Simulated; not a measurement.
**Notes on YB₂C₂**

```xyz
10
Lattice="5.3365 0.0000 0.0000 0.0000 5.3365 0.0000 0.0000 0.0000 3.5764" Properties=species:S:1:pos:R:3 pbc="T T T"
C     0.8677    3.5360    1.7882
C     1.8005    0.8677    1.7882
C     4.4688    1.8005    1.7882
C     3.5360    4.4688    1.7882
B     1.9329    4.6011    1.7882
B     0.7354    1.9329    1.7882
B     3.4036    0.7354    1.7882
B     4.6011    3.4036    1.7882
Y     0.0000    0.0000    0.0000
Y     2.6682    2.6682    0.0000
```

Level: PBE, no spin polarisation; 420 eV; 6×6×9 Γ-centred mesh; fermi-dirac occupations (width 0.1 eV); the program, fixed geometry.

What does the stress say?

The pressure is 1.4 GPa (compression positive), so with the atoms held at these fractions the cell would first expand. The principal stresses 0.6, 1.7, 1.7 GPa differ, so its shape would change too.

Which atom feels the largest force, and which way?

The largest is on C2 (and as large on other atoms): 0.51 eV/Å, components (0.36, -0.36, 0.00). It makes 180° with the line to a nearest neighbour, B6 at 1.51 Å, pointing away from it.

What is the formation energy?

-0.45 eV an atom against the elements' usual phases (free molecules for gases, crystals otherwise, with no correction for O₂ or N₂), so it is bound against them; other compounds may still compete. Relaxing would lower it.

Is there a gap?

It is a metal, with about 1.9 states/eV a cell as the mean within 0.25 eV of the Fermi level, mostly Y d (56 %), B p (22 %) and C p (15 %).

Give the Bader charges.

Bader charges in e: Y +1.78, B +1.60, C -2.49. In the mean Y gives up most and C takes most.

Origin: a known structure type with other elements, at an estimated volume, so it need not be a known compound.

Cost: the run behind this (10 atoms in its input) took 2.4 min of wall time on one thread (processor not recorded). The program was a development build.
